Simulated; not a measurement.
Level of theory: DFT PBE, scalar-relativistic, plane waves, PAW. Cutoff 420 eV, Γ-centred meshes of about 0.25 Å⁻¹ or finer for metals and 0.3 Å⁻¹ for insulators (2π included), Gaussian smearing. No spin polarisation.

These are static total energies at zero pressure.

Two forms of Sn₃Te₂ were relaxed alike.

A.

```cif
data_structure
_symmetry_space_group_name_H-M 'R-3m:H'
_symmetry_Int_Tables_number 166
_cell_length_a 6.8897
_cell_length_b 6.8897
_cell_length_c 23.7822
_cell_angle_alpha 90.000
_cell_angle_beta 90.000
_cell_angle_gamma 120.000
_cell_volume 977.65
loop_
_atom_site_label
_atom_site_type_symbol
_atom_site_symmetry_multiplicity
_atom_site_Wyckoff_symbol
_atom_site_fract_x
_atom_site_fract_y
_atom_site_fract_z
_atom_site_occupancy
Sn1 Sn 18 h 0.83926 0.16074 0.77351 1
Te1 Te 6 c 0.33333 0.66667 0.77173 1
Te2 Te 6 c 0.66667 0.33333 0.68027 1
```

B.

```cif
data_structure
_symmetry_space_group_name_H-M 'P4/mbm'
_symmetry_Int_Tables_number 127
_cell_length_a 8.6613
_cell_length_b 8.6613
_cell_length_c 4.1706
_cell_angle_alpha 90.000
_cell_angle_beta 90.000
_cell_angle_gamma 90.000
_cell_volume 312.87
loop_
_atom_site_label
_atom_site_type_symbol
_atom_site_symmetry_multiplicity
_atom_site_Wyckoff_symbol
_atom_site_fract_x
_atom_site_fract_y
_atom_site_fract_z
_atom_site_occupancy
Sn1 Sn 4 h 0.14855 0.64855 0.50000 1
Sn2 Sn 2 a 0.00000 0.00000 0.00000 1
Te1 Te 4 g 0.33705 0.83705 0.00000 1
```

**Question.** Which would you expect to be lower, and how large is the difference?

**Answer.** They are level within the accuracy (under 1 meV/atom apart). A has space group R-3m (No. 166), 32.6 Å³/atom and no gap on its mesh; B has space group P4/mbm (No. 127), 31.3 Å³/atom and no gap. Counting Te atoms around Sn (those within 1.25 times the shortest such distance or 1.15 times the sum of covalent radii; a plus sign parts nearer from farther groups; a slash parts the counts of unlike sites), A has Sn 1+4 and B has Sn 4/2+4. In A, Sn has 1 Te at 3.03 Å, 6 Sn at 3.32–3.57 Å and 4 Te at 3.45–3.47 Å; Te on its first site has 9 Sn at 3.45–3.47 Å; Te on its second site is surrounded by 3 Sn at 3.03 Å and 3 Sn at 3.45 Å. In B, Sn on a site of symmetry m2m is surrounded by 2 Te at 3.11 Å, 4 Te at 3.41 Å, 1 Sn at 3.64 Å and 4 Sn at 3.91 Å; Sn on a site of symmetry 4/m has 4 Te at 3.24 Å, 8 Sn at 3.91 Å and 2 Sn at 4.17 Å; Te has 8 Sn at 3.11–3.41 Å. Both come from trial cells of a structure search, whose lowest cell (C2/m, 32.0 Å³/atom) lies 171 meV/atom below the lower of the two.

For metals, differences of a few meV/atom aren't resolved. These runs have no spin–orbit coupling, which can matter for Te. Cells relaxed within their symmetry can be saddle points. Some types were kept out of the candidates beforehand, so the set may lack a known form.

Cost: 3 of the runs behind this (PBE cell relaxation; inputs of 10 atoms) needed 2.9 to 8.2 min of wall time each, on one thread of AMD EPYC 9R45 (Zen 5). Launch command: `dft run input.yaml --threads 1 --pin off --max-ram 2560MiB --backend cpu --events-out ev --progress --plain --runs-dir out`. The hosts were shared with other jobs. The program was a development build.
